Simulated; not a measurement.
Recipe of this trial structure of BaHf2O4: species swapped into a database cell of CeRe4Si2 (Cmmm, No. 65), with Ba on the Ce sites, Hf on the Si sites and O on the Re sites. Lengths were set from tabulated atomic sizes, so they are only a guess.

```
Ba Hf O
1.0
     1.99313   -6.58914    0.00000
     1.99313    6.58914    0.00000
     0.00000    0.00000    3.93731
Ba Hf O
1 2 4
Direct
  0.00000 0.00000 0.00000
  0.41110 0.58890 0.50000
  0.58890 0.41110 0.50000
  0.18856 0.81144 0.50000
  0.30441 0.69559 0.00000
  0.81144 0.18856 0.50000
  0.69559 0.30441 0.00000
```

The calculation used DFT PBE, scalar-relativistic, plane waves, PAW. Cutoff 420 eV, Gaussian smearing, Γ-centred meshes. Cell and atoms relax first on a coarse mesh, the cell is then made exact in the group found at 0.06 to 0.08 Å, and last on a converged mesh; the steps can't lower the symmetry of their start. No spin polarisation.

A guess keeps its type if space group and coordination stay and the shape of the cell changes little (axis ratios within about 15 %, angles within 6°); the volume may change.

Question: Will the relaxed cell still be of the starting type?

Answer: It doesn't keep its type. The symmetry stays Cmmm (No. 65). The volume per atom grows by 9.3 %, from 14.8 to 16.1 Å³. The shortest distance goes from 2.34 Å (Hf–Hf) to 2.04 Å (Hf–O). Counting neighbours within 15 % of an atom's shortest distance, the start has Ba 16, Hf 5, O 6 and the end Ba 8, Hf 5, O 2/3. In detail, at the end around Ba lie 4 O at 2.78 Å, 4 O at 2.98 Å and 8 Hf at 3.67 Å; Hf is surrounded by 5 O at 2.04–2.16 Å, 2 Hf at 3.06 Å and 4 Ba at 3.67 Å; O on its first site has 3 Hf at 2.14–2.16 Å, 6 O at 2.98–3.03 Å and 2 Ba at 2.98 Å; 1 more site not described.

Space group Cmmm (No. 65). a = 4.325 Å, b = 13.145 Å, c = 3.976 Å, α = 90.00°, β = 90.00°, γ = 90.00°
```csv
atom,site,symmetry,x,y,z
Ba,2a,mmm,0.0000,0.0000,0.0000
Hf,4j,m2m,0.5000,0.1678,0.5000
O,4j,m2m,0.5000,0.3306,0.5000
O,4i,m2m,0.5000,0.1327,0.0000
```

The last run used an 8×8×8 mesh for its 7-atom cell and Gaussian smearing of 0.10 eV. Spin–orbit coupling, which can matter for Hf, is left out. A structure relaxed within its symmetry needn't be a true minimum.

In counts of neighbours, a slash parts the counts of unlike sites.

Of two of the runs behind this (PBE cell relaxation; inputs of 7 atoms), the shorter took 3.1 min of wall time and the longer 4.9 min, on one thread of Intel Xeon Platinum 8259CL (Skylake/Cascade Lake). Launch command: `dft run input.yaml --threads 1 --pin off --max-ram 2560MiB --backend cpu --events-out ev --progress --plain --runs-dir out`. The hosts were shared, and the program was a development build.
